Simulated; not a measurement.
Molecular dynamics of Ba2YRuO6 (elpasolite structure)

Level of theory: DFT, PBE, scalar-relativistic, collinear spin; plane waves to 420 eV with PAW datasets, 3×3×3 k-mesh, Gaussian smearing of 0.05 eV; PAW files: the program's generated set soft_2.

The start was a prototype's sites filled with these elements; the Crystallography Open Database holds the compound in this structure. The ideal cubic cell shuts out tilts of the octahedra, which such structures often take.

A 1×1×1 supercell of the relaxed crystal (10 atoms) starts from its ideal positions with Maxwell–Boltzmann velocities for 600 K; NVT with a Langevin thermostat, time step 1.5 fs.

```yaml
crystal:
  lattice:
    - [0.0, 4.201932367, 4.201932367]
    - [4.201932367, 0.0, 4.201932367]
    - [4.201932367, 4.201932367, 0.0]
  atoms:
    - { symbol: Ba, position: [0.25, 0.25, 0.25] }
    - { symbol: Ba, position: [0.75, 0.75, 0.75] }
    - { symbol: "Y", position: [0.5, 0.5, 0.5] }
    - { symbol: Ru, position: [0.0, 0.0, 1.0], spin: 1.66 }
    - { symbol: O, position: [0.7653968216, 0.2346031784, 0.2346031784] }
    - { symbol: O, position: [0.2346031784, 0.7653968216, 0.7653968216] }
    - { symbol: O, position: [0.2346031784, 0.7653968216, 0.2346031784] }
    - { symbol: O, position: [0.7653968216, 0.2346031784, 0.7653968216] }
    - { symbol: O, position: [0.2346031784, 0.2346031784, 0.7653968216] }
    - { symbol: O, position: [0.7653968216, 0.7653968216, 0.2346031784] }
basis:
  ecutwfc: 420
  ecutrho_ratio: 4
kpoints:
  mp_grid: { grid: [3, 3, 3] }
hamiltonian:
  xc: pbe
scf:
  occupations: { method: gaussian, width: 0.05 }
  lower_state_search: "off"
output:
  forces: true
  stress: true
  eigenvalues: true
  populations: true
magnetization:
  spin_polarized: true
md:
  timestep: 1.5
  n_steps: 30
  ensemble: nvt_langevin
  temperature: 600
  initial_velocities: maxwell_boltzmann
  seed: 969235
```

Launched as:
```sh
dft run input.yaml --threads 8 --pin off --max-ram 12288MiB --backend cpu --events-out ev --progress --plain --runs-dir out
```

Q: How do temperature, potential energy and pressure develop over the first steps?

A: Kinetic energy flows into the lattice: the temperature goes from 540 K to a minimum of 287 K at 24 fs and stands at 511 K after 45 fs, with the potential energy 56 meV/atom over the start. Starting from the bottom of their wells, the modes swing together and trade kinetic for potential energy, and the thermostat adds or takes energy besides: kinetic plus potential energy has changed by 52 meV/atom at the last step. On so few atoms its random kicks make the temperature jump from step to step. The run is far too short for thermal averages. The temperature counts 3N degrees of freedom, and the pressure holds the kinetic part.

```
t (fs)  T (K)  E_pot − E_pot(0) (meV/atom)  P (GPa)  rms shift (Å)
   0.0    540                          0.0     0.54          0.000
   4.5    604                          3.5     0.69          0.033
   9.0    562                         14.0     0.95          0.068
  13.5    574                         28.5     1.31          0.098
  18.0    437                         42.3     1.43          0.125
  22.5    333                         52.2     1.58          0.143
  27.0    288                         55.8     1.66          0.154
  31.5    334                         52.5     1.62          0.159
  36.0    504                         47.9     1.59          0.163
  40.5    488                         49.5     1.56          0.171
  45.0    511                         56.0     1.87          0.180
```

Q: At t = 37.5 fs the atoms stand as follows. Give the forces (eV/Å).
```xyz
10
Lattice="0.000 4.202 4.202 4.202 0.000 4.202 4.202 4.202 0.000" Properties=species:S:1:pos:R:3 pbc="T T T"
Ba    2.097    2.075    1.963
Ba    6.219    6.297    6.428
Y     4.122    4.151    4.178
Ru    4.264    4.201   -0.005
O     2.029    4.388    4.048
O     6.481    4.243    4.229
O     4.247    1.984    4.234
O     4.112    6.421    4.154
O     4.517    4.104    1.952
O     4.218    4.036    6.419
```

A: 
```
atom     Fx     Fy     Fz
 Ba1  -0.15   0.04   0.49
 Ba2   0.49   0.03  -0.70
  Y3   1.51   0.60   0.23
 Ru4  -1.35  -0.66  -0.49
  O5  -0.53  -0.72   0.10
  O6   0.26   0.00   0.33
  O7  -0.10  -0.43  -0.23
  O8   0.59   0.11   0.37
  O9  -0.62   0.27  -0.10
 O10  -0.09   0.74   0.00
```

These numbers lack spin–orbit coupling. The k-mesh is coarse, so small energy differences aren't converged.

Run time: the run behind this (10 atoms in its input) took 3.7 min on 8 threads (processor not recorded). The program was a development build.
